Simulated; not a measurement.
**BaMg2As2, a cell with some sites substituted**

```yaml
crystal:
  lattice:
    - [2.25791, 3.98559, 0.05623]
    - [-2.24220, 3.97651, 0.01429]
    - [0.07094, 0.06886, 7.68661]
  atoms:
    - { symbol: As, position: [0.33285, 0.30046, 0.23812] }
    - { symbol: As, position: [0.64219, 0.68453, 0.71463] }
    - { symbol: Mg, position: [0.25915, 0.40091, 0.64297] }
    - { symbol: Mg, position: [0.69532, 0.63588, 0.39603] }
    - { symbol: Ba, position: [0.99020, 0.02491, 0.00533] }
```

Level: r2SCAN, no spin polarisation; 500 eV; 5×5×3 (shifted by 0.5, 0, 0 steps) mesh; fermi-dirac occupations (width 0.1 eV); the program, fixed geometry.

**Electronic structure.** The gap on the k mesh is 1.65 eV; the mesh may miss the band edges, so the true gap of this level can be smaller.
**Formation energy.** -1.00 eV an atom against the elements' usual phases (free molecules for gases, crystals otherwise, with no correction for O₂ or N₂), so it is bound against them; other compounds may still compete. Relaxing would lower it.
**Forces.** The largest is on Mg4: 1.94 eV/Å, components (-0.42, -0.24, -1.88). It makes 161° with the line to a nearest neighbour, As2 at 2.46 Å, pointing away from it.
**Contacts.** As–Mg at 2.46 Å: least valence density 0.27 e/Å³ and ELF 0.12 there, a closed-shell (ionic or weak) contact. As–Ba at 3.07 Å: least valence density 0.21 e/Å³ and ELF 0.19 there, a closed-shell (ionic or weak) contact. Both are smooth PAW fields, read partly inside the augmentation spheres.
**Stress.** The pressure is 0.8 GPa (compression positive), so with the atoms held at these fractions the cell would first expand; the forces are large, so a full relaxation may end otherwise. The principal stresses -1.6, 1.0, 2.9 GPa differ, so its shape would change too.

Origin: a cell with some sites substituted, so it need not be a known compound. Caveats: an odd or shifted mesh can miss the band edges, so this level's true gap may be smaller; atoms or cell far from equilibrium.

The run behind this (5 atoms in its input) took 38 s (wall time) on 2 threads (processor not recorded). The program was a development build.
